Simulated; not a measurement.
**Cd started on a Zn site and Cd started on a Zn site, 3.23 Å apart on the ideal sites in wurtzite ZnO, 96 atoms, charge 0**

All numbers come from an electronic-structure code (PAW, plane waves, no spin–orbit coupling) at the single k point (¼, ¼, ¼) without its symmetry partners. The atoms were relaxed with PBEsol in a fixed cell; other functionals are single points on those atoms unless said otherwise. The valence top and gap of the host come from its small cell on a dense mesh, with the band extrema sought between the mesh points, lined up by the mean potential, PBEsol gap 0.70 eV, HSE06 gap 2.53 eV, r²SCAN gap 1.24 eV.

Cell: a = 9.690 Å, b = 11.189 Å, c = 10.429 Å, α = 90.00°, β = 90.00°, γ = 90.00°.

Nearest atoms after relaxation, from the placed atom (for vacancies from the middle of the vacant sites): O at 2.14 Å, O at 2.15 Å, O at 2.15 Å, O at 2.17 Å, Zn at 3.22 Å, Zn at 3.23 Å, Zn at 3.23 Å, O at 3.23 Å.

Chemical potentials μ are those of reference phases of the elements at zero temperature by the same functional (the usual solids, diamond for C, grey Sn, and the molecules H2, N2, O2, F2, Cl2, Br2 and S8).

```
functional  E(defect) − E(host) − Σ nμ + q·E_VBM (eV)  monopole (eV)  alignment (eV)  formation energy at E_F = VBM (eV)  moment (μB)              wall time, shared host
    PBEsol                                       2.25           0.00            0.00                                2.25  0 (no spin)  4.9 s on NVIDIA GB200 (relaxation)
     HSE06                                       2.80           0.00            0.00                                2.80  0 (no spin)                38 s on NVIDIA GB200
    r²SCAN                                       2.34           0.00            0.00                                2.34  0 (no spin)               5.2 s on NVIDIA GB200
```

HSE06 one-electron levels near the gap (the ten most localised at most), from the host's valence top:

| level (eV) | spin | filling | atoms sharing it | element of the atom with most weight |
| --- | --- | --- | --- | --- |
| -0.27 | both | 2.00 | 66.4 | spread |
| -0.25 | both | 2.00 | 69.9 | spread |
| -0.09 | both | 2.00 | 75.5 | spread |
| 0.00 | both | 2.00 | 70.0 | spread |

r²SCAN one-electron levels near the gap (the ten most localised at most), from the host's valence top:

```
level (eV)  spin  filling  atoms sharing it  element of the atom with most weight
     -0.25  both     2.00              78.3                                spread
     -0.22  both     2.00              78.5                                spread
     -0.08  both     2.00              83.2                                spread
      0.01  both     2.00              78.5                                spread
```

All elements are taken at their own reference at once; growth conditions shift these energies, within the limits that competing phases set.

One k point and a cell of this size can leave errors of several tenths of an eV in such numbers.
